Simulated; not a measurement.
Theory: DFT PBE, scalar-relativistic, plane waves, PAW. All cells share a 420 eV cutoff and Γ-centred k meshes spaced about 0.3 Å⁻¹ or finer (0.25 for metals, 2π included). No spin polarisation.

These are static total energies at zero pressure.

Compare these two cells of Sn₂TeAs₄, each relaxed at this level.

A.

```
CELL_PARAMETERS angstrom
-3.41708 3.41708 4.50642
3.41708 -3.41708 4.50642
3.41708 3.41708 -4.50642
ATOMIC_POSITIONS crystal
Sn 0.75000 0.25000 0.50000
Sn 0.25000 0.75000 0.50000
Te 0.00000 0.00000 0.00000
As 0.24640 0.50000 0.74640
As 0.75360 0.50000 0.25361
As 0.50000 0.24640 0.74640
As 0.50000 0.75360 0.25361
```

B.

```
CELL_PARAMETERS angstrom
2.03716 1.17615 11.87691
-2.03716 1.17615 11.87691
0.00000 -2.35231 11.87691
ATOMIC_POSITIONS crystal
Sn 0.56945 0.56945 0.56945
Sn 0.43055 0.43055 0.43055
Te 0.00000 0.00000 0.00000
As 0.85401 0.85401 0.85401
As 0.14599 0.14599 0.14599
As 0.71760 0.71760 0.71760
As 0.28240 0.28240 0.28240
```

Problem. Which would you expect to be lower, and how large is the difference?

Solution. B is lower, by 71 meV/atom. A has space group I4/mmm (No. 139), 30.1 Å³/atom and no gap on its mesh; B has space group R-3m (No. 166), 24.4 Å³/atom and no gap. Counting As or Te atoms around Sn (for each partner element, those within 1.25 times its shortest distance or 1.15 times the sum of covalent radii, where it is the nearest in units of that sum or under 1.3), A has Sn 4 and B has Sn 6. A holds As–As units of three or more atoms (shortest 2.45 Å); in B the shortest As–As distance is 2.78 Å, near bonding range too. The denser one is the lower, and pressure would at first widen the difference. Even the lower one lies +0.07 eV/atom against the reference forms of the elements (uncorrected), so neither is stable at this level. In A, Sn has 4 As at 2.81 Å and 4 Te at 4.09 Å; around Te lie 8 As at 3.81 Å and 8 Sn at 4.09 Å (long against covalent radii, as for large ions); As has 2 As at 2.45 Å, 2 Sn at 2.81 Å, 2 As at 3.37–3.47 Å and 2 Te at 3.81 Å. In B, Sn is surrounded by 6 As at 2.87–2.92 Å; Te has 6 As at 2.97 Å; As on its first site is surrounded by 3 As at 2.78 Å and 3 Sn at 2.92 Å; 1 more site not described. Both come from trial cells of a structure search, whose lowest cell (Fmm2, 34.8 Å³/atom) lies 36 meV/atom below the lower of the two.

Spin–orbit coupling, which can matter for Te, is left out. Cells relaxed within their symmetry can be saddle points. Some candidate types were left out of the draw beforehand, so a known form may be missing.

Timing: 3 of the runs behind this (PBE cell relaxation; inputs of 7 atoms) took 81 s to 7.6 min of wall time each, on one thread of Intel Xeon Platinum 8488C (Sapphire Rapids). Launch command: `dft run input.yaml --threads 1 --pin off --max-ram 2560MiB --backend cpu --events-out ev --progress --plain --runs-dir out`. The hosts were shared with other jobs. The program was a development build.
